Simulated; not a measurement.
# Band table of BaAu2

```yaml
crystal:
  lattice:
    - [4.87351, 0.00000, 0.00000]
    - [-2.43675, 4.22058, 0.00000]
    - [0.00000, 0.00000, 4.25219]
  atoms:
    - { symbol: Ba, position: [0.00000, 0.00000, 0.00000] }
    - { symbol: Au, position: [0.33333, 0.66667, 0.50000] }
    - { symbol: Au, position: [0.66667, 0.33333, 0.50000] }
```

The cell comes from a relaxation on PAW files under the same functional, begun from a database entry that needn't be the ground state.

Computed with an electronic-structure code; functional PBE, scalar-relativistic. Settings: a Γ-centred 9×9×9 k mesh, Fermi–Dirac smearing of 0.05 eV, no spin polarisation. Methods: LAPW: all electrons, basis error target 0.5 meV/atom.

Spin–orbit coupling is left out, which matters for the heavy atoms.

Path points, in fractions of the reciprocal vectors: Γ (0.000, 0.000, 0.000), M (0.500, 0.000, 0.000), K (0.333, 0.333, 0.000), A (0.000, 0.000, 0.500), L (0.500, 0.000, 0.500), H (0.333, 0.333, 0.500). Levels in eV from the Fermi level; bands 43 to 67, counted from the lowest band of the run. The gap is zero, the pressure 0.00 GPa.

```
# k(1/Å) point b43 b44 b45 b46 b47 b48 b49 b50 b51 b52 b53 b54 b55 b56 b57 b58 b59 b60 b61 b62 b63 b64 b65 b66 b67
0.000 Γ -13.22 -13.22 -13.09 -6.60 -4.75 -4.36 -4.36 -4.30 -4.30 -3.93 -3.93 -3.59 -3.34 -3.34 1.13 1.13 1.83 2.80 3.47 4.76 4.76 6.54 6.54 7.45 7.54
0.106 - -13.23 -13.22 -13.09 -6.53 -4.73 -4.39 -4.39 -4.38 -4.37 -3.86 -3.82 -3.61 -3.34 -3.33 0.88 1.16 1.85 3.12 3.26 4.76 5.05 6.21 6.34 7.49 7.54
0.213 - -13.27 -13.22 -13.09 -6.36 -4.68 -4.56 -4.53 -4.42 -4.36 -3.74 -3.65 -3.61 -3.32 -3.28 0.38 1.24 1.90 2.91 3.80 4.78 5.59 5.63 5.90 7.34 7.55
0.319 - -13.31 -13.23 -13.09 -6.09 -4.80 -4.66 -4.56 -4.47 -4.34 -3.75 -3.59 -3.39 -3.33 -3.22 -0.17 1.36 1.95 2.63 4.59 4.81 5.01 5.40 6.22 7.15 7.42
0.425 - -13.37 -13.24 -13.09 -5.76 -4.98 -4.77 -4.53 -4.44 -4.30 -3.82 -3.48 -3.37 -3.18 -3.16 -0.73 1.51 1.98 2.46 4.60 4.85 4.95 5.37 6.43 7.16 7.19
0.532 - -13.41 -13.25 -13.09 -5.46 -5.11 -4.85 -4.57 -4.31 -4.22 -3.90 -3.46 -3.37 -3.11 -3.00 -1.26 1.65 1.95 2.40 4.41 4.61 4.87 6.02 6.21 6.77 6.93
0.638 - -13.44 -13.25 -13.09 -5.34 -5.08 -4.89 -4.60 -4.18 -4.14 -3.96 -3.56 -3.26 -3.08 -2.89 -1.69 1.76 1.91 2.41 4.38 4.40 4.90 6.00 6.43 6.48 6.73
0.744 M -13.45 -13.25 -13.09 -5.34 -5.02 -4.91 -4.61 -4.10 -4.10 -4.00 -3.60 -3.20 -3.07 -2.84 -1.88 1.80 1.89 2.42 4.33 4.39 4.90 5.91 6.31 6.65 6.65
0.806 - -13.45 -13.26 -13.09 -5.34 -5.02 -4.92 -4.60 -4.10 -4.10 -4.00 -3.62 -3.16 -3.06 -2.83 -1.89 1.44 2.18 2.44 4.32 4.39 4.81 5.99 6.32 6.64 6.76
0.867 - -13.45 -13.27 -13.09 -5.35 -5.02 -4.95 -4.58 -4.11 -4.08 -4.02 -3.66 -3.05 -3.05 -2.78 -1.91 0.98 2.44 2.50 4.30 4.39 4.61 6.19 6.36 6.69 6.99
0.929 - -13.44 -13.28 -13.09 -5.35 -5.02 -4.98 -4.55 -4.11 -4.07 -4.03 -3.71 -3.03 -2.88 -2.71 -1.94 0.50 2.60 2.63 4.26 4.36 4.36 6.41 6.42 6.76 7.32
0.990 - -13.42 -13.30 -13.09 -5.36 -5.02 -5.00 -4.52 -4.11 -4.06 -4.05 -3.78 -3.00 -2.66 -2.61 -1.98 0.03 2.74 2.78 4.09 4.22 4.30 6.51 6.63 6.84 7.35
1.051 - -13.41 -13.33 -13.09 -5.38 -5.02 -5.01 -4.49 -4.10 -4.06 -4.05 -3.85 -2.99 -2.49 -2.42 -2.04 -0.42 2.89 2.91 3.83 4.19 4.23 6.61 6.82 6.91 7.32
1.113 - -13.39 -13.35 -13.09 -5.39 -5.02 -5.01 -4.46 -4.06 -4.06 -4.05 -3.93 -2.98 -2.35 -2.23 -2.11 -0.77 2.97 3.11 3.57 4.16 4.17 6.72 6.91 6.99 7.22
1.174 K -13.37 -13.37 -13.09 -5.40 -5.01 -5.01 -4.46 -4.05 -4.05 -4.00 -4.00 -2.97 -2.21 -2.19 -2.19 -0.91 2.99 3.33 3.33 4.15 4.15 6.83 6.83 7.11 7.11
1.297 - -13.40 -13.33 -13.09 -5.37 -5.06 -4.99 -4.47 -4.13 -4.09 -4.02 -3.83 -2.99 -2.63 -2.41 -1.83 -0.50 2.88 2.92 3.81 4.19 4.24 6.55 6.91 7.07 7.26
1.420 - -13.40 -13.29 -13.09 -5.32 -5.18 -4.94 -4.49 -4.24 -4.19 -3.96 -3.63 -3.13 -3.03 -2.65 -1.40 0.19 2.63 2.63 4.27 4.35 4.39 6.44 6.78 6.90 7.29
1.542 - -13.38 -13.26 -13.09 -5.57 -5.09 -4.85 -4.50 -4.34 -4.31 -3.88 -3.46 -3.42 -3.10 -2.93 -0.91 0.80 2.33 2.49 4.52 4.60 4.65 6.08 6.70 6.81 7.09
1.665 - -13.33 -13.24 -13.09 -5.94 -4.89 -4.73 -4.50 -4.47 -4.35 -3.78 -3.57 -3.36 -3.23 -3.18 -0.36 1.16 2.09 2.56 4.75 4.82 4.90 5.29 6.56 7.01 7.15
1.788 - -13.28 -13.23 -13.09 -6.28 -4.69 -4.59 -4.58 -4.43 -4.37 -3.70 -3.69 -3.52 -3.32 -3.26 0.23 1.23 1.94 2.81 4.05 4.78 5.41 5.72 5.84 7.28 7.51
1.911 - -13.23 -13.22 -13.09 -6.51 -4.72 -4.42 -4.41 -4.38 -4.37 -3.84 -3.79 -3.61 -3.33 -3.32 0.81 1.16 1.86 3.21 3.21 4.77 5.13 6.13 6.28 7.47 7.55
2.034 Γ -13.22 -13.22 -13.09 -6.60 -4.75 -4.36 -4.36 -4.30 -4.30 -3.93 -3.93 -3.59 -3.34 -3.34 1.13 1.13 1.83 2.80 3.47 4.76 4.76 6.54 6.54 7.45 7.54
2.139 - -13.21 -13.21 -13.12 -6.55 -4.72 -4.39 -4.39 -4.29 -4.29 -3.95 -3.95 -3.57 -3.33 -3.33 1.20 1.20 1.81 2.82 3.25 4.62 4.62 6.69 6.69 7.37 7.37
2.245 - -13.21 -13.21 -13.20 -6.40 -4.62 -4.44 -4.44 -4.28 -4.28 -4.00 -4.00 -3.50 -3.30 -3.30 1.39 1.39 1.57 2.89 3.02 4.33 4.33 6.94 6.94 7.00 7.00
2.350 - -13.31 -13.20 -13.20 -6.20 -4.50 -4.50 -4.46 -4.27 -4.27 -4.07 -4.07 -3.41 -3.27 -3.27 0.90 1.70 1.70 3.01 3.22 4.01 4.01 6.39 6.39 7.11 7.29
2.456 - -13.42 -13.19 -13.19 -5.98 -4.57 -4.57 -4.26 -4.26 -4.22 -4.15 -4.15 -3.30 -3.24 -3.24 0.08 2.11 2.11 3.19 3.74 3.75 3.75 5.76 5.76 6.34 7.50
2.561 - -13.52 -13.18 -13.18 -5.79 -4.62 -4.62 -4.26 -4.26 -4.21 -4.21 -3.90 -3.22 -3.22 -3.19 -0.72 2.60 2.60 3.45 3.55 3.55 4.45 5.10 5.10 5.57 7.56
2.667 - -13.59 -13.17 -13.17 -5.67 -4.66 -4.66 -4.26 -4.26 -4.25 -4.25 -3.54 -3.20 -3.20 -3.12 -1.38 3.16 3.16 3.42 3.42 3.81 4.44 4.44 4.88 5.27 6.98
2.772 A -13.61 -13.17 -13.17 -5.63 -4.67 -4.67 -4.26 -4.26 -4.26 -4.26 -3.34 -3.20 -3.20 -3.09 -1.67 3.38 3.38 3.68 3.68 3.88 3.88 4.20 4.37 5.99 6.33
2.879 - -13.61 -13.17 -13.17 -5.65 -4.66 -4.65 -4.44 -4.43 -4.05 -4.05 -3.33 -3.27 -3.20 -3.10 -1.54 2.67 2.90 3.26 3.72 3.73 4.37 4.83 5.16 6.01 6.34
2.985 - -13.59 -13.20 -13.18 -5.69 -4.64 -4.60 -4.59 -4.55 -3.82 -3.82 -3.42 -3.28 -3.19 -3.10 -1.20 1.65 2.26 2.67 3.83 3.86 5.04 5.52 6.04 6.32 6.35
3.091 - -13.57 -13.23 -13.19 -5.72 -4.71 -4.66 -4.60 -4.53 -3.64 -3.57 -3.56 -3.20 -3.19 -3.07 -0.76 0.71 1.65 2.14 4.00 4.10 5.69 6.05 6.20 6.36 7.28
3.198 - -13.55 -13.27 -13.20 -5.70 -4.81 -4.77 -4.56 -4.49 -3.64 -3.55 -3.31 -3.21 -3.18 -2.86 -0.27 -0.11 1.09 1.71 4.24 4.44 6.02 6.28 6.39 6.73 7.31
3.304 - -13.53 -13.30 -13.21 -5.62 -4.91 -4.87 -4.53 -4.48 -3.65 -3.49 -3.25 -3.18 -3.06 -2.59 -0.78 0.17 0.63 1.44 4.50 4.85 5.82 6.42 6.76 7.07 7.08
3.410 - -13.52 -13.33 -13.22 -5.49 -5.08 -4.92 -4.50 -4.49 -3.62 -3.44 -3.31 -3.18 -2.88 -2.30 -1.30 0.31 0.42 1.38 4.74 5.25 5.51 6.49 6.83 7.07 7.21
3.517 L -13.51 -13.34 -13.22 -5.38 -5.20 -4.93 -4.50 -4.49 -3.61 -3.41 -3.34 -3.18 -2.80 -2.11 -1.56 0.19 0.47 1.42 4.85 5.35 5.43 6.59 6.72 7.03 7.18
3.578 - -13.51 -13.33 -13.23 -5.37 -5.21 -4.92 -4.58 -4.41 -3.62 -3.41 -3.34 -3.17 -2.81 -2.12 -1.64 0.28 0.48 1.39 4.89 5.33 5.41 6.55 6.73 7.02 7.20
3.640 - -13.51 -13.33 -13.23 -5.34 -5.21 -4.91 -4.65 -4.31 -3.65 -3.40 -3.34 -3.14 -2.82 -2.12 -1.83 0.49 0.52 1.32 5.03 5.27 5.35 6.44 6.76 6.97 7.24
3.701 - -13.51 -13.33 -13.24 -5.29 -5.22 -4.89 -4.71 -4.22 -3.69 -3.38 -3.34 -3.11 -2.83 -2.13 -2.07 0.58 0.75 1.22 5.18 5.25 5.28 6.30 6.80 6.91 7.24
3.762 - -13.51 -13.32 -13.25 -5.23 -5.23 -4.89 -4.76 -4.13 -3.74 -3.37 -3.33 -3.08 -2.83 -2.29 -2.14 0.66 1.00 1.11 5.08 5.22 5.52 6.12 6.85 6.85 7.23
3.824 - -13.51 -13.31 -13.27 -5.22 -5.16 -4.91 -4.79 -4.04 -3.79 -3.35 -3.33 -3.06 -2.82 -2.49 -2.16 0.75 1.01 1.19 4.98 5.23 5.83 5.93 6.81 6.87 7.17
3.885 - -13.51 -13.30 -13.28 -5.22 -5.09 -4.96 -4.81 -3.97 -3.85 -3.34 -3.32 -3.04 -2.78 -2.63 -2.19 0.82 0.93 1.31 4.91 5.32 5.72 6.16 6.78 6.78 7.08
3.947 H -13.51 -13.29 -13.29 -5.21 -5.02 -5.02 -4.81 -3.90 -3.90 -3.33 -3.33 -3.03 -2.72 -2.72 -2.20 0.88 0.88 1.34 4.88 5.50 5.50 6.51 6.51 6.77 7.05
4.069 - -13.51 -13.31 -13.27 -5.31 -5.06 -4.91 -4.79 -4.02 -3.81 -3.36 -3.31 -3.05 -2.77 -2.67 -2.05 0.83 0.89 1.26 5.01 5.07 5.78 6.00 6.85 7.06 7.10
4.192 - -13.52 -13.31 -13.25 -5.51 -4.97 -4.84 -4.74 -4.16 -3.76 -3.42 -3.30 -3.10 -2.82 -2.79 -1.53 0.53 1.08 1.19 4.66 5.03 5.49 6.30 7.07 7.12 7.23
4.315 - -13.54 -13.28 -13.22 -5.66 -4.85 -4.79 -4.67 -4.30 -3.71 -3.49 -3.32 -3.14 -3.02 -2.89 -0.76 0.04 1.30 1.42 4.31 4.53 5.89 6.36 6.71 6.96 7.17
4.438 - -13.56 -13.25 -13.20 -5.72 -4.73 -4.72 -4.64 -4.44 -3.62 -3.58 -3.49 -3.17 -3.11 -3.08 -0.53 0.19 1.64 1.89 4.03 4.14 6.05 6.06 6.37 6.45 7.40
4.560 - -13.59 -13.21 -13.18 -5.70 -4.64 -4.61 -4.60 -4.56 -3.75 -3.75 -3.47 -3.25 -3.19 -3.11 -1.07 1.29 2.17 2.49 3.83 3.88 5.28 5.73 6.05 6.35 6.65
4.683 - -13.61 -13.18 -13.17 -5.65 -4.66 -4.64 -4.46 -4.45 -4.02 -4.01 -3.32 -3.29 -3.20 -3.10 -1.50 2.50 2.83 3.16 3.72 3.73 4.48 4.93 5.34 6.01 6.34
4.806 A -13.61 -13.17 -13.17 -5.63 -4.67 -4.67 -4.26 -4.26 -4.26 -4.26 -3.34 -3.20 -3.20 -3.09 -1.67 3.38 3.38 3.68 3.68 3.88 3.88 4.20 4.37 5.99 6.33
```

Time and hardware: the run behind this (3 atoms in its input) needed 1.7 min on one thread of Intel Xeon at 2.8 GHz (Skylake/Cascade Lake), with a peak memory of 0.84 GiB. The command was `dft run input.yaml --threads 1 --pin off --max-ram 3072MiB --backend cpu --events-out ev --progress --plain --runs-dir out`. The host was shared, and the program was a development build.
